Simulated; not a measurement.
# A strain series on ZnO (zincblende): uniaxial along x, other directions held

ZnO (zincblende), relaxed with r2SCAN in a plane-wave code, then strained (uniaxial along x, other directions held; changes of length per length, axes as in the cell below) with the atoms relaxed again within the symmetry that is left. The symmetry is F-43m (No. 216, cubic); a = 4.553 Å in the conventional setting, 11.80 Å³ an atom. Around Zn lie 4 O at 1.97 Å; around O lie 4 Zn at 1.97 Å. These are computed values for a spin-unpolarised cell that may be hypothetical; none is a measurement.

```
Zn O
1.0
     0.00000    2.27639    2.27639
     2.27639    0.00000    2.27639
     2.27639    2.27639    0.00000
Zn O
1 1
Direct
  0.00000 0.00000 0.00000
  0.25000 0.25000 0.25000
```

Gaps are the least over each mesh (PBE 10×10×10, r2SCAN 10×10×10, HSE06 6×6×6 when unstrained) and the special points, which keep their unstrained names; stress is the change from the unstrained cell, compression positive.

```
strain (%)  gap, PBE (eV)  gap, r2SCAN (eV)  gap, HSE06 (eV)  edges, HSE06  stress along the strain, r2SCAN (GPa)  energy rise, r2SCAN (meV/atom)
     -4.85          0.686             1.122            2.434             Γ                                  +8.90                            15.6
      -3.0          0.687             1.122            2.421             Γ                                  +5.42                             5.9
     -2.92          0.687             1.122            2.420             Γ                                  +5.27                             5.6
       0.0          0.698             1.129            2.406             Γ                                   0.00                             0.0
```

The meshes of the hybrids are coarse, so their gaps aren't converged to the digits shown.

Wall-clock times with 2 atoms in the input: PBE single point (4 runs), 1.2 to 3.8 s each; r2SCAN single point (4 runs), 2.6 to 7.7 s each; HSE06 single point (4 runs), 19 to 64 s each. They ran on 2 to 4 threads of Arm Neoverse V1 (where recorded). Launch command of the longest: `dft run input.yaml --threads 4 --pin off --max-ram 3686MiB --backend cpu --events-out ev --progress --plain --runs-dir out`. The times give a sense of scale, and aren't a controlled comparison. Some hosts were shared, so the times are rough. The program was a development build.
